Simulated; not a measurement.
The elements of this relaxed trial crystal are hidden behind letters.

```
lattice vectors (Å)
   1.5729   -2.3152    0.0000
   1.5729    2.3152    0.0000
   0.0000    0.0000    8.9829
fractional positions
X 0.7500 0.2500 0.8623
X 0.2500 0.7500 0.1377
Z 0.2500 0.7500 0.6199
Z 0.7500 0.2500 0.3801
```

These are results of DFT PBE, scalar-relativistic, plane waves, PAW, not measurements. Cutoff 420 eV, Γ-centred 14×14×4 mesh (4-atom cell), Gaussian smearing of 0.10 eV, no spin polarisation.

* Space group: Cmme (No. 67)
* Conventional cell: a = 3.146 Å, b = 4.630 Å, c = 8.983 Å
* Volume per atom: 16.36 Å³
* Density: 7.30 g/cm³
* Energy over the elements: −0.02 eV/atom
* Gap on the 14×14×4 mesh of the 4-atom cell: 0 eV (a metal)

Energies are uncorrected and count from the elements' standard states at the same level.

Question: X is a d-block element of period 4 and Z is a d-block element of period 5. Which elements are they?

Answer: X = Ti, Z = Mo, so the formula is TiMo. Density times volume gives a mean mass of 7.30 × 16.36/1.6605 = 71.9 u per atom, and this set has 71.9 u. Ti is surrounded by 2 Mo at 2.69 Å, 6 Ti at 2.80–2.93 Å, 2 Ti at 3.15 Å, 2 Mo at 3.18 Å and 2 Ti at 3.39 Å; Mo has 6 Mo at 2.67–2.80 Å, 2 Ti at 2.69 Å, 4 Mo at 3.15–3.16 Å and 2 Ti at 3.18 Å. Other sets within the hints have nearly the same mass, so mass alone doesn't settle it; this one was computed.

A structure relaxed within its symmetry needn't be a true minimum. Another cell of the same search, in Cmmm, lies 60 meV/atom lower, so this cell isn't the stable form at this level.

Wall time of the runs, where recorded: PBE single point (4 atoms), 14 s; PBE cell relaxation (3 runs, 2 to 4 atoms), 34 s to 2.5 min each. They ran on one thread of Arm Neoverse V1. Launch command: `dft run input.yaml --threads 1 --pin off --max-ram 2560MiB --backend cpu --events-out ev --progress --plain --runs-dir out`. The times give a sense of scale, and aren't a controlled comparison. The hosts were shared, and the program was a development build.
